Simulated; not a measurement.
# Si chain started as a strip of triangles: one chain at several levels of theory, part 2 of 3

How many channels does the Si chain started as a strip of triangles carry, and how sure is the answer?

DFT PBE, plane waves, PAW; relaxation of a chain's period (the session's first sound run).

So far, conductance of the lead as this run defines it (G₀): step 3 (the perfect wire, level PBE, cutoff 420 eV) 4.00; step 5 (RPBE, another cell, k-mesh 1×1×32) 4.00.

## 6. Relaxing the period, cutoff 500 eV

This step: DFT r2SCAN, plane waves, PAW; relaxation of a chain's period.

The relaxation is repeated under another functional. r2SCAN also reads the kinetic-energy density; it often gives larger moments and wider gaps than PBE, at a higher cost. Against the first PBE run of this kind, the cutoff is 500 eV against 420.

Input file input.yaml:

```yaml
crystal:
  lattice:
    - [9.0, 0.0, 0.0]
    - [0.0, 7.5, 0.0]
    - [0.0, 0.0, 2.17227]
  atoms:
    - { symbol: Si, position: [0.396893333, 0.5, 0.0], spin: 0.3 }
    - { symbol: Si, position: [0.603106667, 0.5, 0.5], spin: 0.3 }
magnetization:
  spin_polarized: true
kpoints:
  mp_grid: { grid: [1, 1, 37] }
scf:
  occupations: { method: fermi_dirac, width: 0.05 }
hamiltonian:
  xc: r2scan
relax:
  cell: { fix: [a, b, alpha, beta, gamma] }
  max_steps: 60
```

Launch:

```sh
$ dft run input.yaml --threads 4 --pin off --max-ram 8192MiB --backend cpu --events-out ev --progress --plain --runs-dir out
```

It took 92 s on 4 threads of Arm Neoverse V1, shared host; peak memory 0.82 GiB; 6 min of CPU time.

Step by step:

```
step  energy less that of the first step (eV)  largest force component (eV/Å)  pressure (GPa)  volume (Å³)
   1                                   0.0000                          4.3696            7.18       146.63
   2                                  -0.7349                          1.7657            3.10       153.08
   3                                  -0.9580                          0.6589            1.14       158.49
   4                                  -0.9839                          0.3532           -0.49       164.35
   5                                  -0.9950                          0.0803           -0.10       162.89
   6                                  -0.9956                          0.0326            0.02       162.78
   7                                  -0.9990                          0.0889            0.27       163.26
   8                                  -0.9918                          0.6553            0.60       165.31
   9                                  -1.0067                          0.0482            0.27       164.26
  10                                  -1.0113                          0.2589            0.00       167.93
  11                                  -1.0156                          0.0372            0.03       166.68
  12                                  -1.0158                          0.0126           -0.05       167.04
  13                                  -1.0158                          0.0029           -0.03       166.98
 14*                                  -1.0161                          0.0030           -0.03       166.98
```

Relaxation steps marked * repeat the geometry before them on a plane-wave basis chosen anew for their cell, so energy and pressure can jump there. Relaxation step 8 was tried and not accepted.

The run keeps the 8 symmetry operations that it works with, so distortions that break them were not tested.

```
cell as run  before  after   change
      c (Å)   2.172  2.474  +13.9 %
```

The atoms that moved most (Å, along periodic axes as changes of fractional coordinates times the final cell, across vacuum about the mean position):

```
atom      dx     dy     dz  length
 Si1  -0.101  0.000  0.000   0.101
 Si2   0.101  0.000  0.000   0.101
```

The relaxed structure:

```xyz
2
Lattice="9.0000 0.0000 0.0000 0.0000 7.5000 0.0000 0.0000 0.0000 2.4738" Properties=species:S:1:pos:R:3
Si    3.4706    3.7500    0.0000
Si    5.5294    3.7500    1.2369
```

The cell's length comes to 2.474 Å, -0.7 % against the first run, with no moment. That is +14 % against the start, more than a small adjustment.

The cell grew by 13.9 % in its periodic edges. First to last step the energy falls by 1.016 eV, across changes of basis; the largest move, 0.10 Å, is that of Si1 and 1 other atom alike.

## 7. The perfect wire, level r2SCAN, cutoff 500 eV

This step: DFT r2SCAN, plane waves, PAW; channels and complex bands of a perfect chain.

The channels are counted again under r2SCAN, at the period that it gave. Its window is narrower, to save time.

Input file input.yaml:

```yaml
crystal:
  lattice:
    - [9.0, 0.0, 0.0]
    - [0.0, 7.5, 0.0]
    - [0.0, 0.0, 2.4738243658]
  atoms:
    - { symbol: Si, position: [0.3856233, 0.5, 0.0] }
    - { symbol: Si, position: [0.6143767, 0.5, 0.5] }
kpoints:
  mp_grid: { grid: [1, 1, 33] }
  band_path: { path: ["Γ", Z], npoints: 60 }
scf:
  occupations: { method: fermi_dirac, width: 0.05 }
hamiltonian:
  xc: r2scan
output:
  transmission:
    e_range: [-0.7, 0.7]
    de: 0.035
    kmesh: [1, 1]
    reduced_basis: true
    leads: [[0, 0]]
  dos: { projected: true, e_range: [-6, 4] }
```

Run time: 24 s. Hardware: 4 threads; peak memory 0.88 GiB; 84 s of CPU time.

At the computed energy nearest the Fermi level there are 4 channels a spin, and the thermal average gives 4.00 G₀.

## 8. The relaxed wire

This step: DFT PBEsol, plane waves, PAW; relaxation of a chain's period.

The relaxation is repeated under another functional. PBEsol weakens PBE's gradient terms and usually lands between LDA and PBE.

Input file input.yaml:

```yaml
crystal:
  lattice:
    - [9.0, 0.0, 0.0]
    - [0.0, 7.5, 0.0]
    - [0.0, 0.0, 2.17227]
  atoms:
    - { symbol: Si, position: [0.396893333, 0.5, 0.0], spin: 0.3 }
    - { symbol: Si, position: [0.603106667, 0.5, 0.5], spin: 0.3 }
magnetization:
  spin_polarized: true
kpoints:
  mp_grid: { grid: [1, 1, 37] }
scf:
  occupations: { method: fermi_dirac, width: 0.05 }
hamiltonian:
  xc: pbesol
relax:
  cell: { fix: [a, b, alpha, beta, gamma] }
  max_steps: 60
```

Elapsed: 20 s, on 4 threads; peak memory 0.41 GiB.

Step by step:

```
step  energy less that of the first step (eV)  largest force component (eV/Å)  pressure (GPa)  volume (Å³)
   1                                   0.0000                          4.3615            7.12       146.63
   2                                  -0.7366                          1.9287            3.18       152.98
   3                                  -0.9825                          0.5320            1.14       158.03
   4                                  -1.0201                          0.0355            0.12       161.76
   5                                  -1.0215                          0.0480            0.06       162.43
   6                                  -1.0239                          0.4244           -0.72       169.61
   7                                  -1.0278                          0.2682            0.02       164.17
   8                                  -1.0409                          0.1488            0.04       165.74
   9                                  -1.0344                          0.2627           -0.16       168.98
  10                                  -1.0437                          0.0442           -0.04       167.20
  11                                  -1.0439                          0.0019           -0.03       166.92
 12*                                  -1.0480                          0.0033           -0.01       166.92
  13                                  -1.0481                          0.0014           -0.02       167.06
 14*                                  -1.0481                          0.0014           -0.02       167.06
```

Relaxation steps marked * repeat the geometry before them on a plane-wave basis chosen anew for their cell, so energy and pressure can jump there. Relaxation step 9 was tried and not accepted.

The run keeps the 8 symmetry operations that it works with, so distortions that break them were not tested.

```
cell as run  before  after   change
      c (Å)   2.172  2.475  +13.9 %
```

The atoms that moved most (Å, along periodic axes as changes of fractional coordinates times the final cell, across vacuum about the mean position):

```
atom      dx     dy     dz  length
 Si1  -0.107  0.000  0.000   0.107
 Si2   0.107  0.000  0.000   0.107
```

Final coordinates:

```
Si
1.0
     9.00000    0.00000    0.00000
     0.00000    7.50000    0.00000
     0.00000    0.00000    2.47490
Si
2
Direct
  0.38496 0.50000 0.00000
  0.61504 0.50000 0.50000
```

The cell's length comes to 2.475 Å, -0.6 % against the first run, with no moment. That is +14 % against the start, more than a small adjustment.

The cell grew by 13.9 % in its periodic edges. From the first step to the last the energy fell by 1.048 eV, across changes of basis, and the largest move was 0.11 Å (Si1 and 1 other atom alike).

## 9. Bands of the perfect wire, level PBEsol, cutoff 420 eV

This step: DFT PBEsol, plane waves, PAW; channels and complex bands of a perfect chain.

The channels are counted again under PBEsol, at the period that it gave.

Input file input.yaml:

```yaml
crystal:
  lattice:
    - [9.0, 0.0, 0.0]
    - [0.0, 7.5, 0.0]
    - [0.0, 0.0, 2.4749045264]
  atoms:
    - { symbol: Si, position: [0.384960395, 0.5, 0.0] }
    - { symbol: Si, position: [0.615039605, 0.5, 0.5] }
kpoints:
  mp_grid: { grid: [1, 1, 33] }
  band_path: { path: ["Γ", Z], npoints: 60 }
scf:
  occupations: { method: fermi_dirac, width: 0.05 }
hamiltonian:
  xc: pbesol
output:
  transmission:
    e_range: [-2, 2]
    de: 0.035
    kmesh: [1, 1]
    reduced_basis: true
    leads: [[0, 0]]
  dos: { projected: true, e_range: [-6, 4] }
```

Wall time 26 s (4 threads); peak memory 0.6 GiB; 84 s of CPU time.

Open channels of the lead, one spin against energy, zero at the Fermi level:

```
energy (eV)  open channels of the lead, one spin
     -2.000                                    4
     -1.790                                    4
     -1.615                                    4
     -1.405                                    4
     -1.195                                    4
     -0.985                                    4
     -0.810                                    4
     -0.600                                    4
     -0.390                                    4
     -0.215                                    4
     -0.005                                    4
      0.205                                    5
      0.415                                    5
      0.590                                    3
      0.800                                    3
      1.010                                    3
      1.185                                    3
      1.395                                    5
      1.605                                    5
      1.815                                    5
```

At the computed energy nearest the Fermi level there are 4 channels a spin, and the thermal average gives 4.00 G₀.

## 10. The series together

Times are for 4 threads of Arm Neoverse V1, shared host. The series side by side:

```
no.   level  conductance of the lead as this run defines it (G₀)  time  memory (GiB)
  1     PBE                                                4.000  23 s           0.6
  2    RPBE                                                4.000  24 s          0.62
  3  r2SCAN                                                4.000  24 s          0.88
  4  PBEsol                                                4.000  26 s           0.6
```

## 11. The relaxed wire, cutoff 390 eV

This step: DFT PBE, plane waves, PAW (JTH); relaxation of a chain's period.

The same functional on other atomic datasets tests how far the result hangs on the treatment of the cores. Against the first PBE run of this kind, the cutoff is 390 eV against 420.

Input file input.yaml:

```yaml
crystal:
  lattice:
    - [9.0, 0.0, 0.0]
    - [0.0, 7.5, 0.0]
    - [0.0, 0.0, 2.17227]
  atoms:
    - { symbol: Si, position: [0.396893333, 0.5, 0.0], spin: 0.3 }
    - { symbol: Si, position: [0.603106667, 0.5, 0.5], spin: 0.3 }
magnetization:
  spin_polarized: true
kpoints:
  mp_grid: { grid: [1, 1, 37] }
scf:
  occupations: { method: fermi_dirac, width: 0.05 }
hamiltonian:
  xc: pbe
  pseudopotentials: { kind: paw, source: jth }
relax:
  cell: { fix: [a, b, alpha, beta, gamma] }
  max_steps: 60
```

Elapsed: 17 s, on 4 threads; peak memory 0.43 GiB.

The cell's length comes to 2.492 Å, +0.1 % against the first run, with no moment. That is +15 % against the start, more than a small adjustment.

## 12. Relaxation of atoms and period

This step: DFT PBE, plane waves, PAW; relaxation of a chain's period.

No moment formed, so a run without spin should agree; this checks it and saves time.

input.yaml, the sections that differ from step 11:

```yaml
crystal:
  lattice:
    - [9.0, 0.0, 0.0]
    - [0.0, 7.5, 0.0]
    - [0.0, 0.0, 2.17227]
  atoms:
    - { symbol: Si, position: [0.396893333, 0.5, 0.0] }
    - { symbol: Si, position: [0.603106667, 0.5, 0.5] }
hamiltonian:
  xc: pbe
# kpoints, scf, relax: as in step 11
# magnetization: removed
```

Elapsed: 5.2 s, on 4 threads; peak memory 0.38 GiB.

The cell's length comes to 2.490 Å, -0.0 % against the first run, with spin left out. That is +15 % against the start, more than a small adjustment.

## 13. Comparing the runs

Times are for 4 threads of Arm Neoverse V1, shared host. The runs compared:

```
no.           level  cell length along the wire (Å)   time  memory (GiB)
  1             PBE                           2.490   13 s          0.41
  2            RPBE                           2.505   15 s          0.41
  3          r2SCAN                           2.474   92 s          0.82
  4          PBEsol                           2.475   20 s          0.41
  5  PBE, JTH files                           2.492   17 s          0.43
  6    PBE, no spin                           2.490  5.2 s          0.38
```

## 14. Two-component spinors

This step: DFT PBE, plane waves, fully relativistic PAW; channels of a perfect chain with spin-orbit coupling.

Spin-orbit coupling mixes the spins and splits bands that cross or touch without it, so it can open or close channels. Fully relativistic datasets take the place of the scalar ones. The window is narrow, since spinor matrices are twice as large.

Input file input.yaml:

```yaml
crystal:
  lattice:
    - [9.0, 0.0, 0.0]
    - [0.0, 7.5, 0.0]
    - [0.0, 0.0, 2.4900367296]
  atoms:
    - { symbol: Si, position: [0.384339543, 0.5, 0.0] }
    - { symbol: Si, position: [0.615660457, 0.5, 0.5] }
kpoints:
  mp_grid: { grid: [1, 1, 33] }
  band_path: { path: ["Γ", Z], npoints: 60 }
scf:
  occupations: { method: fermi_dirac, width: 0.05 }
hamiltonian:
  xc: pbe
  pseudopotentials: { kind: paw_fr }
output:
  transmission:
    e_range: [-0.42, 0.42]
    de: 0.035
    kmesh: [1, 1]
    reduced_basis: false
    leads: [[0, 0]]
magnetization:
  noncollinear: true
  spin_orbit: true
```

Elapsed: 8.8 min, on 4 threads; peak memory 4.1 GiB.

This step gave:

* energy at zero smearing: -1269.0912 eV
* channels at the energy nearest the Fermi level, both spins: 8

Table of open channels of the lead, both spins by energy, zero at the Fermi level:

```
energy (eV)  open channels of the lead, both spins
     -0.420                                      8
     -0.385                                      8
     -0.350                                      8
     -0.315                                      8
     -0.245                                      8
     -0.210                                      8
     -0.175                                      8
     -0.140                                      8
     -0.105                                      8
     -0.070                                      8
     -0.035                                      8
      0.000                                      8
      0.035                                      8
      0.070                                      8
      0.105                                      8
      0.140                                      8
      0.175                                      8
      0.210                                      8
      0.245                                      8
      0.315                                     10
      0.350                                     10
      0.385                                     10
      0.420                                     10
```

(Continued in part 3 of 3.)

[Logs are printed without paths, hosts, clocks, repeated set-up lines and the standing remarks that a program may print on its own settings, such as how far it seeks lower states.]

[Hosts, paths, dates, database ids (printed as entryN), source tags and the programs' standing remarks are cut or masked in the printed files.]
